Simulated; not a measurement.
Theory: DFT PBE, scalar-relativistic, plane waves, PAW. Settings: cutoff 420 eV, Γ-centred meshes spaced at most about 0.3 Å⁻¹, and about 0.25 Å⁻¹ or finer for metals (2π included), Gaussian smearing. No spin polarisation.

These are static total energies at zero pressure.

Question: Order these relaxed structures of Sn₃Te by energy, lowest first, with the energy over the lowest of them.
A.

```xyz
8
Lattice="5.3069 0.0000 0.0000 -2.6535 4.5959 0.0000 0.0000 0.0000 10.7183" Properties=species:S:1:pos:R:3 pbc="T T T"
Sn    0.0000    0.0000    2.6796
Sn    0.0000    0.0000    8.0387
Sn    0.0000    3.0640    5.7489
Sn    2.6535    1.5320    0.3898
Sn    0.0000    3.0640   10.3285
Sn    2.6535    1.5320    4.9694
Te    0.0000    3.0640    2.6796
Te    2.6535    1.5320    8.0387
```

B.

```xyz
4
Lattice="3.8267 0.0000 0.0000 0.0000 3.8267 0.0000 0.0000 0.0000 7.7089" Properties=species:S:1:pos:R:3 pbc="T T T"
Sn    1.9134    1.9134    5.8096
Sn    0.0000    0.0000    3.8544
Sn    1.9134    1.9134    1.8993
Te    0.0000    0.0000    0.0000
```

Answer: B (0 meV/atom), A (141 meV/atom). Forms: B P4/mmm; A P6_3/mmc. Counting Sn atoms around Te (those within 1.25 times the shortest such distance or 1.15 times the sum of covalent radii, 1.27 where that leaves under three; a plus sign parts nearer from farther groups; the shortest distance is added where it exceeds 1.18 times the sum of covalent radii): B has Te 8+2 from 3.3 Å; A has Te 5+6. Both come from invented guesses. The lowest form computed isn't among them: it has space group Im-3m (No. 229), 30.6 Å³/atom and lies 118 meV/atom below the best shown. Even the lowest of the cells shown lies +0.04 eV/atom against the elements.

Spin–orbit coupling, which can matter for Te, is left out. Cells relaxed within their symmetry can be saddle points. Some types were kept out of the candidates beforehand, so the set may lack a known form.
